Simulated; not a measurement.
input.yaml

```yaml
crystal:
  lattice:
    - [4.8888947633, 0.0, 0.0]
    - [-2.4444473817, 4.2339070615, 0.0]
    - [0.0, 0.0, 15.9669845699]
  atoms:
    - { symbol: K, position: [0.0, 0.0, 0.0] }
    - { symbol: K, position: [0.0, 0.0, 0.5] }
    - { symbol: K, position: [0.3333333333, 0.6666666667, 0.25] }
    - { symbol: K, position: [0.6666666667, 0.3333333333, 0.75] }
hamiltonian:
  xc: r2scan
  pseudopotentials:
    kind: paw
    paw:
      K: "pseudopotentials/K.paw"
basis:
  ecutwfc: 500
  fft_grid_basis: typed
kpoints:
  mp_grid: { grid: [9, 9, 3], shift: [0, 0, 0] }
magnetization:
  spin_polarized: false
scf:
  occupations: { method: fermi_dirac, width: 0.1 }
  lower_state_search: "off"
output:
  stress: true
```

Output

```
Engine: dft, x86_64-unknown-linux-gnu
Pseudopotentials: kind: paw
Pseudopotential: K, paw, valence charge 9, recommended cutoff 500 eV (meta_gga) 
Functional definition: r2SCAN
  parameter k0 = 0.174
  parameter k1 = 0.065
  parameter a1 = 4.9479
  exchange = r2scan_x(k0 = k0, k1 = k1, a1 = a1)
  correlation = r2scan_c
Crystal: 4 atoms, lattice volume = 330.503 Å³
Basis set: ecut = 500 eV, 8417 PW (Γ), exchange–correlation on 144×144×480 points (64 copies of the dense FFT grid, shifted against one another)
Bands: 22, of which v1, the nominal top of the filled ones, is band 18 counted from 1 (17 counted from 0)
Symmetry: 24 space group operations
Space group: P63/mmc (ITA 194), of the structure as read, at distance tolerance 6.9e-5 Å
k-points: 24 of 243
Non-local potential: K, projectors of the file, l = 0: 3, l = 1: 2, l = 2: 2
PAW form: soft (Blöchl's): semilocal exchange-correlation on the pseudo side does not see the compensation charge
PAW frozen core: K, regenerated for the run's functional (the file was generated under x = pbe(κ = 0.804, μ = 0.2195149727645171), c = pbe(β = 0.06672455060314922))
PAW one-centre angular grid: K, 302 points (default); XC on 160 Gauss nodes
Initial density: superposition of atomic densities (neutral atoms: chi_scale 0, normalization atom), corrected by the library's trained network
Initial wavefunctions: pseudopotential atomic-orbital guess
Functional: x = r2scan, c = r2scan; τ floored in thin density (d = 2e-4 eV/Å³)
SCF iter   1: F=-6169.942213 eV  HF=-6169.945135 eV  |F-HF|=2.92e-3  |Δ(HF+E_count)|=         —  Δρ=2.15e-3  dr2=7.07e-3  dr2_τ=5.08e-4  ethr=1.77e-3  ⟨swp⟩=6.8  Hψ=2578  notcnv=0
SCF iter   2: F=-6169.944676 eV  HF=-6169.942741 eV  |F-HF|=1.93e-3  |Δ(HF+E_count)|=   2.39e-3  Δρ=1.12e-3  dr2=2.37e-3  dr2_τ=5.94e-5  ethr=1.96e-5  ⟨swp⟩=2.2  Hψ=1280  notcnv=0
SCF iter   3: F=-6169.945161 eV  HF=-6169.945207 eV  |F-HF|=4.52e-5  |Δ(HF+E_count)|=   2.47e-3  Δρ=2.07e-4  dr2=4.16e-4  dr2_τ=2.45e-6  ethr=6.58e-6  ⟨swp⟩=2.0  Hψ=952  notcnv=0
SCF iter   4: F=-6169.945207 eV  HF=-6169.945236 eV  |F-HF|=2.86e-5  |Δ(HF+E_count)|=   2.90e-5  Δρ=6.64e-5  dr2=1.70e-5  dr2_τ=4.74e-7  ethr=1.16e-6  ⟨swp⟩=3.0  Hψ=1009  notcnv=0
SCF iter   5: F=-6169.945307 eV  HF=-6169.945317 eV  |F-HF|=1.01e-5  |Δ(HF+E_count)|=   8.15e-5  Δρ=2.59e-5  dr2=6.90e-6  dr2_τ=1.64e-7  ethr=4.72e-8  ⟨swp⟩=2.0  Hψ=913  notcnv=0
SCF iter   6: F=-6169.945308 eV  HF=-6169.945309 eV  |F-HF|=4.91e-7  |Δ(HF+E_count)|=   8.14e-6  Δρ=7.46e-6  dr2=3.97e-7  dr2_τ=1.41e-8  ethr=1.92e-8  ⟨swp⟩=2.8  Hψ=960  notcnv=0
SCF iter   7: F=-6169.945308 eV  HF=-6169.945308 eV  |F-HF|=1.47e-8  |Δ(HF+E_count)|=   3.73e-7  Δρ=2.04e-6  dr2=4.86e-8  dr2_τ=3.86e-10  ethr=2.78e-10  ⟨swp⟩=4.8  Hψ=1956  notcnv=0
SCF 1 converged in 7 iterations: F = -6169.945308 eV  dr2 = 4.86e-8
SCF converged after 7 iterations
Free energy (F): -6169.945308 eV
Harris-Foulkes:  -6169.945308 eV  (|F-HF|=1.47e-8)
Internal energy: -6169.841921 eV  (E = F + TS)
E sigma→0 (E₀):  -6169.893615 eV
Entropy (-TS):   -0.103388 eV (-25.847 meV/atom)
Fermi energy:    1.373188 eV
--- Per-component energies (eV) ---
  E_band       = -615.854188
  E_kinetic    = 1008.023124
  E_local      = -3118.785754  (includes V_loc(G=0)·N_el)
  E_nonlocal   = 50.864836
  E_hartree    = 1117.669126
  E_xc         = -528.437168
  E_vxc        = -735.570487  (∫ρ·V_xc dr)
  E_paw        = -3151.500961  (= ΣΔE_a)
  E_vpaw       = -100.570100  (= ΣTr[D̂ρ^β])
  E_aug_tail   = -0.000009  (compensation charges beyond the density's cutoff)
  E_vtau       = 44.848882  (kinetic-family band-sum trace: ∫τ·v_τ [+ j·A + Jᵃ·Aᵃ] dr)
  E_ewald      = -1546.890374
  E_core_change = -0.784740  (= ΣΔE_core)
  E_smearing   = -0.103388  (= −TS)
  E_closure    = 0.000000  (closes the sum)
  Σ components = -6169.945308   (vs F -6169.945308, Δ=0.00e0)
--- Stress (GPa, compression-positive) ---
       -0.225588      -0.000000       0.000000
       -0.000000      -0.225588       0.000000
        0.000000       0.000000      -0.178219
  P = ⅓ Tr σ = -0.2098 GPa (-2.098 kbar)
```

Launched by

```sh
dft run input.yaml --threads 1 --pin off --max-ram 3584MiB --backend cpu --events-out ev --progress --plain --runs-dir out
```

On 1 thread of Intel(R) Xeon(R) Platinum 8259CL CPU @ 2.50GHz (Skylake/Cascade Lake) (shared host) this took about 31 s of wall time and 31 s of CPU time.
